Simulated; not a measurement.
BeCdO2 as one 4-atom ordering (R3m) on the zincblende lattice, relaxed with r2SCAN, was run in a plane-wave code under altered settings. All numbers are computed, without spin polarisation but where a row says otherwise.

```
Be Cd O
1.0
     1.52433    0.88007    5.44536
    -1.52433    0.88007    5.44536
     0.00000   -1.76015    5.44536
Be Cd O
1 1 2
Cartesian
  1.5243 0.8801 5.3663
  0.0000 0.0000 8.0475
  0.0000 0.0000 5.9077
  0.0000 0.0000 14.7119
```

The base run's other keys:
```yaml
kpoints:
  mp_grid: { grid: [4, 4, 4] }
hamiltonian:
  xc: hse06
scf:
  occupations: { method: fixed }
  n_extra_bands: 5
```

It takes 21 iterations with 841 plane waves at 420 eV and 13 k points, and leaves a mean stress of -0.50 GPa. The gap over this mesh is 2.255 eV. It ran on 4 threads of Arm Neoverse V1 (shared host).

Outcomes, with energy and stress as changes against the base:
```tsv
setting	outcome	ΔF (meV/atom)	Δ mean stress (GPa)	gap on the mesh (eV)	iterations	wall time
scf.exx.singularity: none	converged	-3.0	-0.2	2.258	21	9.9 s
scf.exx.singularity: regularized	converged	-0.2	0.0	2.257	21	9.9 s
basis.ecutrho_ratio: 8	converged	0.0	0.0	2.255	20	11 s
```
A dash marks a value that wasn't obtained or can't be compared. Stress is positive in compression. The base took 10 s.

- scf.exx.singularity: none. The free energy moves by -3.0 meV an atom, the mean stress by -0.2 GPa and the gap on the mesh by +0.003 eV (to 2.258). The result is sensitive to this setting.

Within 1 meV an atom, 0.1 GPa and 0.005 eV of the base stay: scf.exx.singularity: regularized; basis.ecutrho_ratio: 8.

The runs are scalar-relativistic, without spin-orbit coupling.

The stress of a hybrid is loosely converged in these runs.

The meshes of the hybrids are coarse, so their gaps aren't converged to the digits shown.
